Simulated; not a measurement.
a series on the Cu3Au structure: Be3Hg, Ca3Hg, Sr3Hg, a table of relaxed lattice constants and trends

Computed with the Python package of the program (0.2.0).

Notebook, run cell by cell (the value of a cell's last expression is shown):

**Cell 1**
```python
import warnings

import dft as az
import numpy as np
```

**Cell 2**
```python
def cu3au(a_site, b_site, a):
    return (
        az.Lattice.cubic(a)
        .space_group(221)
        .atom(a_site, (0, 0, 0))
        .atom(b_site, (0, 0.5, 0.5))
    )
```

**Cell 3**
```python
def ground_state(name, crystal, relax=True):
    calc = (
        crystal.calculation()
        .functional('r2scan')
        .basis(300, xc_grid=2)
        .scf(tolerance=1e-06)
        .kpoints(spacing=0.3)
        .occupations('fermi_dirac', width=0.1)
        .stress()
        .band_table()
    )
    if relax:
        calc = calc.relax(force_tolerance=0.02, cell=True)
    return calc.run(threads=1)

def bulk_modulus(name, outcome, step=0.01):
    # B = -V dP/dV from the pressures of two uniformly scaled cells, atoms held at their fractions
    pressure = []
    for factor in (1 - step, 1.0, 1 + step):
        cell = az.Crystal(lattice=az.Lattice.of(outcome.lattice.cell_ang * factor ** (1 / 3)))
        for site in outcome.report['lattice']['sites']:
            cell = cell.atom(site['symbol'], site['position_frac'])
        pressure.append(np.trace(ground_state(name, cell, relax=False).report['stress_gpa']) / 3)
    slope, bend = (pressure[0] - pressure[2]) / (2 * step), abs(pressure[0] + pressure[2] - 2 * pressure[1])
    # a jump of mesh or basis between the cells shows as a kink: no modulus then
    return float(slope) if bend < 12 * step**2 * abs(slope) + 0.15 and abs(pressure[1]) < 1.5 else float('nan')

def relaxed_twice(name, crystal):
    # the second pass draws mesh and plane waves anew for the relaxed cell
    first = ground_state(name, crystal)
    again = az.Crystal(lattice=az.Lattice.of(first.lattice.cell_ang))
    for site in first.report['lattice']['sites']:
        again = again.atom(site['symbol'], site['position_frac'])
    return ground_state(name, again)
```

**Cell 4**
```python
def volume_per_atom(outcome):
    return abs(np.linalg.det(outcome.lattice.cell_ang)) / len(outcome.lattice.sites)
```

**Cell 5**
```python
# the lattice constants below are starting guesses
warnings.simplefilter('ignore', az.DeckWarning)

phases = {}
phases['Be3Hg'] = cu3au('Hg', 'Be', 3.84)
phases['Ca3Hg'] = cu3au('Hg', 'Ca', 5.19)
phases['Sr3Hg'] = cu3au('Hg', 'Sr', 5.51)
```

**Cell 6**
```python
done = {}
for name, crystal in phases.items():
    try:
        done[name] = relaxed_twice(name, crystal)
    except az.NonConvergedError as error:
        print(name, 'did not converge:', str(error)[:120])
```

**Cell 7**
```python
rows = [(name, float(np.linalg.norm(o.lattice.cell_ang[0])), volume_per_atom(o), bulk_modulus(name, o)) for name, o in done.items()]
print('| compound | a (A) | V (A^3/atom) | B (GPa) |')
print('| --- | --- | --- | --- |')
for row in rows:
    print(f'| {row[0]} | {row[1]:.3f} | {row[2]:.3f} | {row[3]:.0f} |')
```
Output:
```text
| compound | a (A) | V (A^3/atom) | B (GPa) |
| --- | --- | --- | --- |
| Be3Hg | 3.590 | 11.563 | 120 |
| Ca3Hg | 5.059 | 32.362 | 23 |
| Sr3Hg | 5.448 | 40.425 | 16 |
```

From smallest to largest: Be3Hg (11.56 Å³), Ca3Hg (32.36 Å³) and Sr3Hg (40.42 Å³). The largest is 250 % above the smallest.

These settings explore the input space; cutoff and mesh may be short of convergence. The cutoff lies under the one recommended for these potentials. Under the recommended cutoff a pressure can be off by several GPa, even in sign. For the metals among these phases the mesh is modest: differences between phases can be off by up to 40 meV an atom. The program warned that this SCF threshold is loose for forces or stresses. The bulk modulus is taken at fixed shape and positions, an upper value where these are free. Pressure is positive in compression. Spin-orbit coupling, which matters for elements this heavy, is left out. The cells are built on a prototype by substitution; a member may or may not take this structure in nature. The script silences the warnings on its input, which a real study should read. Timing: 48 s on 1 thread of Intel(R) Xeon(R) 6975P-C (Granite Rapids), on a shared host, peak memory 0.49 GiB.
